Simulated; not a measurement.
Input and output of a single-point calculation on InBi in the zincblende structure (HSE06). The cell was relaxed with r2SCAN and then strained (uniaxial +0.61 % along [111], other directions held), with the atoms relaxed again with r2SCAN; k points keep the names of the unstrained zone.

Input (YAML):
```yaml
crystal:
  lattice:
    - [0.0137485005, 3.3945273104, 3.3945273104]
    - [3.3945273104, 0.0137485005, 3.3945273104]
    - [3.3945273104, 3.3945273104, 0.0137485005]
  atoms:
    - { symbol: In, position: [0.0003993373, 0.0003993373, 0.0003993373] }
    - { symbol: Bi, position: [0.2496006627, 0.2496006627, 0.2496006627] }
kpoints:
  mp_grid: { grid: [4, 4, 4] }
  band_path:
    path:
      - [0.0, 0.0, 0.0]
      - [-0.5, -0.5, 0.0]
      - [-0.375, -0.375, 0.25]
      - [-0.375, 0.0, 0.375]
      - [0.0, 0.0, 0.5]
      - [-0.5, -0.25, 0.25]
    npoints: 1
hamiltonian:
  xc: hse06
scf:
  occupations: { method: fermi_dirac, width: 0.02 }
  n_extra_bands: 4
output:
  forces: true
  stress: true
  eigenvalues: true
```

Run as `dft run input.yaml --threads 4 --pin off --max-ram 3686MiB --backend cpu --events-out ev --progress --plain --runs-dir out`.

Question: It ran on 4 threads of Arm Neoverse N1, on a shared host. About how long did it take, and how much host memory at the peak?

Answer: About 47 s, with a peak of 1.2 GiB.

The output, standing remarks left out:
```
Functional definition: HSE06
Crystal: 2 atoms, lattice volume = 77.754 Å³
Basis set: ecut = 420 eV, 1465 PW (Γ)
Bands: 18, of which v1, the nominal top of the filled ones, is band 14 counted from 1 (13 counted from 0)
Symmetry: 6 space group operations
Space group: R3m (ITA 160)
k-points: 13 of 64 (time reversal used)
Exchange kernel: α = 0.2500, screened, ω = 0.2079 Å⁻¹, Wigner–Seitz truncation, v(0) = 1042.4710 eV·Å³, q-mesh 4×4×4
preconditioner: auto → none  [σ=0.020 eV  ℏωp=17.9 eV]
hybrid outer 1: dexx = +1.301e-2 eV, tail = 2.06e-5 eV
hybrid outer 2: dexx = +4.061e-7 eV, tail = 5.26e-9 eV, Δε = 1.57e-3 eV, ΔF = 9.04e-4 eV/Å
NSCF: frozen V_eff on 6 k-points
Free energy (F): -18002.012138 eV
Internal energy: -18002.011172 eV  (E = F + TS)
E sigma→0 (E₀):  -18002.011655 eV
Entropy (-TS):   -0.000966 eV (-0.483 meV/atom)
Fermi energy:    6.686805 eV
--- Forces (eV/Å), atoms counted from 1 ---
  atom   1  In      0.01116      0.01116      0.01116
  atom   2  Bi    -0.01116    -0.01116    -0.01116
--- Stress (GPa, compression-positive) ---
       -0.075416      -0.060823      -0.060823
       -0.060823      -0.075416      -0.060823
       -0.060823      -0.060823      -0.075416
  P = ⅓ Tr σ = -0.0754 GPa (-0.754 kbar)
```

The file bands.tsv (bands near the Fermi energy, numbered from 0, rounded):
```tsv
# k_distance	band_9	band_10	band_11	band_12	band_13	band_14	band_15	band_16	band_17
# fermi_ev = 6.686793
# [0, 0, 0] at k_distance = 0.000000
# [-0.5, -0.5, 0] at k_distance = 0.927377
# [-0.375, -0.375, 0.25] at k_distance = 1.254590
# [-0.375, 0, 0.375] at k_distance = 1.822873
# [0, 0, 0.5] at k_distance = 2.391156
# [-0.5, -0.25, 0.25] at k_distance = 3.045583
# levels_relative_to = fermi_ev
0.000	-16.548	-12.554	-1.553	-0.065	-0.002	-0.002	3.355	3.390	3.390
0.927	-16.550	-11.157	-6.241	-2.295	-2.257	1.539	1.706	8.373	8.392
1.255	-16.550	-11.186	-6.126	-3.084	-1.913	1.858	3.933	6.286	6.817
1.823	-16.551	-11.181	-6.122	-3.072	-1.948	1.810	4.010	6.254	6.828
2.391	-16.550	-11.540	-5.961	-1.059	-1.031	0.225	4.267	4.270	6.344
3.046	-16.552	-11.143	-6.134	-2.845	-2.670	3.778	4.019	4.445	5.348
```
In order the rows are Γ, X, U, K, L, W.

With HSE06 the gap closes, the bands meeting at Γ. (A hybrid can keep a metallic filling that it started from; no other start was tried.) The mean stress, -0.1 GPa, is small, and the program warns that its thresholds are loose for a hybrid's stress.

(Calculated; spin-unpolarised; the phase may be known or hypothetical.)

Spin-orbit coupling is left out, which matters wherever the heavy atoms make up the band edges.

The meshes of the hybrids are coarse, so their gaps aren't converged to the digits shown.
